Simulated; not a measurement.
## GeS2 under strain — ³³S NMR of the central transition

Cell: a COD entry, relaxed with PBE at fixed cell and then changed (z compressed by 3 %, ions relaxed).

```
CELL_PARAMETERS angstrom
0.00000 11.17000 3.32710
5.83000 0.00000 3.32710
5.83000 11.17000 0.00000
ATOMIC_POSITIONS crystal
Ge 0.00757 0.00757 0.99243
Ge 0.25757 0.25757 0.24243
Ge 0.00544 0.96860 0.27294
Ge 0.96860 0.00544 0.75301
Ge 0.49699 0.97706 0.28140
Ge 0.97706 0.49699 0.24456
S 0.24224 0.18590 0.90844
S 0.18590 0.24224 0.66341
S 0.58659 0.34156 0.06410
S 0.34156 0.58659 0.00776
S 0.66004 0.02401 0.30383
S 0.02401 0.66004 0.01212
S 0.23788 0.94617 0.22599
S 0.94617 0.23788 0.58996
S 0.74762 0.60256 0.50812
S 0.60256 0.74762 0.14170
S 0.10830 0.74188 0.64744
S 0.74188 0.10830 0.50238
```

Sites (sets of like atoms) are named by element and the number of their first atom in this list.

Level of theory: DFT, PBE, plane waves and PAW, scalar-relativistic, 420 eV cutoff, Γ-centred 6×6×6 k-points, Fermi–Dirac smearing 0.02 eV.

³³S has I = 3/2 and Q = -69.40 mb (Pyykkö 2018); at 28.2 T its Larmor frequency is ν₀ = 92.3 MHz. Only the quadrupole interaction is simulated: positions count from each site's isotropic chemical shift, and shift anisotropy, dipolar and J coupling are left out.

Q: Give C_Q, η, the quadrupolar product P_Q = |C_Q|(1 + η²/3)^½, the second-order isotropic shift and the breadth of the pattern (static powder) for each S site.

A: 

```
site                      first shell  C_Q (MHz)     η  P_Q (MHz)  δ_QIS (ppm)  breadth (kHz)
  S7   2 Ge at 2.24–2.25 Å, angle 99°       31.6  0.40       32.4        -3092           1919
 S11  2 Ge at 2.22–2.24 Å, angle 100°       33.8  0.41       34.8        -3550           2210
 S15  2 Ge at 2.22–2.23 Å, angle 100°       32.0  0.34       32.6        -3120           1880
```

δ_QIS = −(ν_Q²/30ν₀²)[I(I+1) − 3/4](1 + η²/3) × 10⁶ ppm with ν_Q = 3|C_Q|/[2I(2I−1)]; it falls as 1/B₀² in ppm, and the breadth as 1/B₀ in kHz.

At S7, S11 and S15 V_zz stands upright on the plane of its two bonds (within 4°) in each case.

With ν_Q/ν₀ up to 0.18, terms beyond second order are no longer negligible.

The database positions were far from equilibrium, so the relaxed structure may not be the compound's real one.

The relaxation (5 steps) took 2.8 min of wall time (9.8 min of CPU time) and 2.5 GiB at its peak, on 4 threads of Intel Xeon Platinum 8488C (Sapphire Rapids) (x86_64; 16 cores open to the job, memory cap 8.0 GiB, no GPU), a shared host with a load of 0.4 a core.
